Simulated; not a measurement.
## Stability checks on a candidate for Hf3ZrSe8

It was reached by relaxing an invented guess, and it needn't be the stable form of this composition.

Computed with DFT PBE, scalar-relativistic, plane waves, PAW. The final run on the 12-atom cell used 420 eV, a Γ-centred 6×6×6 mesh, 0.02 eV smearing and no spin polarisation.

```xyz
12
Lattice="7.5587 0.0000 0.0000 -3.7793 6.5460 0.0000 0.0000 0.0000 7.0000" Properties=species:S:1:pos:R:3 pbc="T T T"
Zr    0.0000    0.0000    0.0000
Hf    1.8897    3.2730    0.0000
Hf    3.7793    0.0000    0.0000
Hf   -1.8897    3.2730    0.0000
Se    1.8776    5.4480    1.5784
Se    3.7793    2.1820    1.5744
Se   -1.8776    5.4480    1.5784
Se    0.0000    2.1960    1.5784
Se    3.7793    4.3500    5.4216
Se    5.6569    1.0980    5.4216
Se    0.0000    4.3640    5.4256
Se    1.9018    1.0980    5.4216
```

The zero of energy is the elements' standard structures at the same level; no fitted shifts are applied.

**Question.** These tests were run: energy against the elements; random kick, then relaxation without symmetry; elastic tensor. What do they show?

**Answer.**

```tsv
test	result
energy against the elements	−1.346 eV/atom
random kick, then relaxation without symmetry	returns
elastic tensor	least eigenvalue 1 GPa
```

It fails none of these tests. Other phases of the system weren't compared here, so this isn't yet thermodynamic stability. Phonons away from Γ weren't computed.

Weakly bound directions are ill-defined at this level, which has no dispersion term. These runs have no spin–orbit coupling, which can matter for Hf. The reference form of Se is held partly by dispersion forces, which this level lacks. The kick test ran on a coarse mesh. The run for the elastic tensor used a 6×6×6 k mesh.

Wall time of the runs with 12 atoms in the input, where recorded: PBE single point, 8.3 s; PBE cell relaxation, 78 s; PBE elastic-constant run, 28 min. They ran on 4 threads of Arm Neoverse V1. Launch command: `dft run input.yaml --threads 4 --pin off --max-ram 8192MiB --backend cpu --events-out ev --progress --plain --runs-dir out`. The times give a sense of scale, and aren't a controlled comparison. The hosts were shared, so the times are rough. The program was a development build.
